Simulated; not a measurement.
## RbNdS₂ (NaFeO2-type structure)

Computed with an electronic-structure code (plane waves, PAW, 420 eV cutoff): PBE, scalar-relativistic, collinear spin, Γ-centred 10×10×10 mesh, 0.05 eV Gaussian smearing; PAW files: the program's generated set soft_2.

```cif
data_structure
_symmetry_space_group_name_H-M 'P 1'
_symmetry_Int_Tables_number 1
_cell_length_a 8.0371
_cell_length_b 8.0371
_cell_length_c 8.0371
_cell_angle_alpha 30.516
_cell_angle_beta 30.516
_cell_angle_gamma 30.516
_cell_volume 118.66
loop_
_atom_site_label
_atom_site_type_symbol
_atom_site_fract_x
_atom_site_fract_y
_atom_site_fract_z
_atom_site_occupancy
Rb1 Rb 0.50000 0.50000 0.50000 1
Nd1 Nd 0.00000 0.00000 0.00000 1
S1 S 0.26875 0.26875 0.26875 1
S2 S 0.73125 0.73125 0.73125 1
```

The start was a prototype's sites filled with these elements; the Crystallography Open Database holds the compound in this structure.

Magnetic state: ferromagnetic, site spin moments Nd 3.05; S -0.06 μB.

Question: Which orbitals make up the states within about 0.6 eV of each band edge?

Answer: Valence edge: Nd 4f 95 %. Conduction edge: Nd 4f 93 %. Shares are among the projected shells; the gap is 0.66 eV.

Density of states (tetrahedra, averaged over 0.4 eV; states/eV per cell of 4 atoms; energy in eV from the Fermi level):

| E (eV) | DOS |
| --- | --- |
| -3.65 | 0.0 |
| -3.25 | 1.6 |
| -2.85 | 4.0 |
| -2.45 | 7.0 |
| -2.05 | 7.5 |
| -1.65 | 6.1 |
| -1.25 | 3.8 |
| -0.85 | 0.0 |
| -0.45 | 7.5 |
| -0.05 | 0.0 |
| 0.35 | 5.2 |
| 0.75 | 4.8 |
| 1.15 | 0.0 |
| 1.55 | 3.4 |
| 1.95 | 7.4 |
| 2.35 | 6.1 |
| 2.75 | 4.8 |
| 3.15 | 2.3 |
| 3.55 | 2.7 |
| 3.95 | 3.5 |

Formal charges Rb⁺, Nd³⁺, S²⁻ leave Nd³⁺ with an open 4f³ shell. A part-filled shell gives a gap only if something splits it: here exchange and the crystal field leave a filled sub-band, and the gap is 0.66 eV.

Without a U the empty f levels lie too low, so this edge is partly the functional's doing; with a U it could pass to the Nd d band and the gap widen.

Hund's first rule gives Nd³⁺ with 3 f electrons 3 unpaired spins, a spin moment of 3 μB; the run has 3.05 μB on Nd (atomic spheres) and 3.41 f electrons on orthogonalised orbitals. The moment is close to the ion's, so in this run the shell is localised and nearly fully polarised. Without spin–orbit coupling the orbital moment, which opposes the spin in such a shell (free ion: L = 6 beside 2S = 3), is missing, so this isn't the moment that neutrons would see.

Semilocal functionals without a U place occupied f levels too high and empty ones too low, so gaps that touch them come out too small. For elements this heavy, spin–orbit coupling would shift levels and gaps; it isn't included here. The run wasn't fully tested for a lower electronic state. Site moments are of spin, integrated over atomic spheres.

A lower state of the open shells can't be excluded, and forces and pressures are less sure for it.

The run behind this (4 atoms in its input, 2 SCF iterations) took 3.4 min on 2 threads (processor not recorded). Command: `dft run input.yaml --threads 2 --pin off --max-ram 2662MiB --backend cpu --events-out ev --progress --plain --runs-dir out`. The program was a development build.
